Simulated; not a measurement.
The calculation used an electronic-structure code, DFT PBE, scalar-relativistic, plane waves, PAW. All cells share a 420 eV cutoff and Γ-centred k meshes spaced at most about 0.3 Å⁻¹ (about 0.25 or finer for metals, 2π included). No spin polarisation.

Each guess is relaxed in cell and atoms at zero pressure, on a coarse mesh first where it starts far from rest and then on a converged one. The steps can't lower the symmetry of the start, but it can rise. Energies are static (0 K, no zero-point motion).

Two unrelaxed guesses for MgCd2Se3:

A.

```
Mg Cd Se
1.0
     4.13302    0.00000    0.00000
    -2.06651    3.57930    0.00000
     0.00000    0.00000   10.12379
Mg Cd Se
1 2 3
Cartesian
  2.0665 1.1931 3.3746
  0.0000 0.0000 0.0000
  0.0000 2.3862 6.7492
  0.0000 2.3862 9.2802
  2.0665 1.1931 5.9055
  0.0000 0.0000 2.5309
```

B.

```
Mg Cd Se
1.0
    -2.06651    2.06651    8.76746
     2.06651   -2.06651    8.76746
     2.06651    2.06651   -8.76746
Mg Cd Se
1 2 3
Direct
  0.50000 0.50000 0.00000
  0.83333 0.83333 0.00000
  0.16667 0.16667 0.00000
  0.00000 0.00000 0.00000
  0.66667 0.66667 0.00000
  0.33333 0.33333 0.00000
```

Question: Which guess leads to the lower structure, and by how much?

Answer: A ends lower, by 114 meV/atom. A: P3m1 at 25.0 Å³/atom → P3m1 at 28.8 Å³/atom; B: I4/mmm at 25.0 Å³/atom → I4/mmm at 22.8 Å³/atom. Counting Se atoms around Cd and Mg (those within 1.25 times the shortest such distance or 1.15 times the sum of covalent radii, 1.27 where that leaves under three), the end of A has Mg 4, Cd 4 and the end of B has Mg 6, Cd 6. End of A. Conventional cell: a = 4.338 Å, c = 10.596 Å. Around Mg lie 4 Se at 2.60–2.62 Å; Cd on its first site is surrounded by 4 Se at 2.67–2.68 Å; around Se on its first site lie 4 Cd at 2.67–2.68 Å; 3 more sites not described. End of B. Conventional cell: a = 4.008 Å, c = 17.041 Å. Mg has 6 Se at 2.79–2.83 Å; around Cd lie 6 Se at 2.83–2.89 Å; Se on a site of symmetry 4/mmm is surrounded by 4 Mg at 2.83 Å and 2 Cd at 2.84 Å; 1 more site not described.

Ends held by symmetry can be saddle points. Neither end is the lowest form computed: that has Mg and Cd ordered on wurtzite sites, space group P3m1 (No. 156) and lies 1 meV/atom below the better end. Some candidate types were left out of the draw beforehand, so a known form may be missing.
